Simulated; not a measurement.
# Relaxing tin (omega (AlB2-type))

Computed with an electronic-structure code, DFT, BLYP, plane waves (420 eV) with PAW, scalar-relativistic. The PAW files were generated under PBE, with cores re-solved for the functional.

k-point mesh 7×7×10, Fermi-Dirac smearing 0.1 eV, no spin polarisation. Cell and atoms relax.

Starting structure:

```yaml
crystal:
  lattice:
    - [5.41098, 0.00000, 0.00000]
    - [-2.70549, 4.68605, 0.00000]
    - [0.00000, 0.00000, 3.31693]
  atoms:
    - { symbol: Sn, position: [0.00000, 0.00000, 0.00000] }
    - { symbol: Sn, position: [0.33333, 0.66667, 0.50000] }
    - { symbol: Sn, position: [0.66667, 0.33333, 0.50000] }
```

**Question.** The pressure at the start is 4.1 GPa. By how much does the volume change?

**Answer.** From 28.03 to 31.01 Å³ per atom, 10.6 %. The final cell has a = 5.697 Å, c = 3.310 Å (c/a = 0.581).

**Question.** How much energy does the relaxation gain?

**Answer.** 34.8 meV per atom.

Run time: the BLYP relaxation behind this (3 atoms in its input) took 21 s (wall time) on 2 threads of Intel Xeon Platinum 8488C (Sapphire Rapids). The host was shared with other jobs. The program was a development build.
